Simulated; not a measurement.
**Zr2GeSe2: reading a single point**

```
Zr Se Ge
1.0
     0.00453    3.82451    0.01192
     3.76864    0.00453    0.03987
     1.80055    1.88881   -8.21297
Zr Se Ge
2 2 1
Direct
  0.13570 0.14377 0.72898
  0.84344 0.79304 0.26073
  0.30167 0.38166 0.33305
  0.66623 0.66015 0.62087
  0.05438 0.52988 0.97620
```

Single point with a composed functional ({exchange: {pbe: {weight: 1.0, kappa: 1.227, mu: 0.1106}}, correlation: pbe}), no spin polarisation. Cutoff 420 eV, PAW datasets, 5×5×3 (shifted by 0.5, 0, 0 steps) k mesh, cold filling (width 0.0426 eV).

Electronic structure: It is a metal, with about 2.7 states/eV a cell as the mean within 0.25 eV of the Fermi level, mostly Zr d (70 %) and Ge p (17 %).
Charges: Bader charges in e: Zr +1.50 to +1.55, Ge -0.82, Se -1.13 to -1.10. In the mean Zr gives up most and Se takes most.
Contacts: Zr–Se at 2.44 Å: least valence density 0.59 e/Å³ and ELF 0.43 there. Zr–Ge at 2.77 Å: least valence density 0.34 e/Å³ and ELF 0.54 there. These are pseudo-fields; inside the PAW spheres they differ from the all-electron ones.
Stress: The pressure is -5.5 GPa (compression positive), so with the atoms held at these fractions the cell would first shrink; the forces are large, so a full relaxation may end otherwise. The principal stresses -10.1, -6.9, 0.5 GPa differ, so its shape would change too.
Forces: The largest is on Zr2: 3.56 eV/Å, components (2.97, -0.33, 1.93). It makes 134° with the line to a nearest neighbour, Se3 at 2.44 Å.

Origin: a cell with a point defect, so it need not be a known compound. Caveats: many states at the Fermi level without spin polarisation, so a magnetic state may lie lower; the k mesh is coarse if the cell is a metal; atoms or cell far from equilibrium; forces of this functional can be a tenth off on these datasets.

Time and hardware: the run behind this (5 atoms in its input) took 82 s (wall time) on one thread (processor not recorded). The program was a development build.
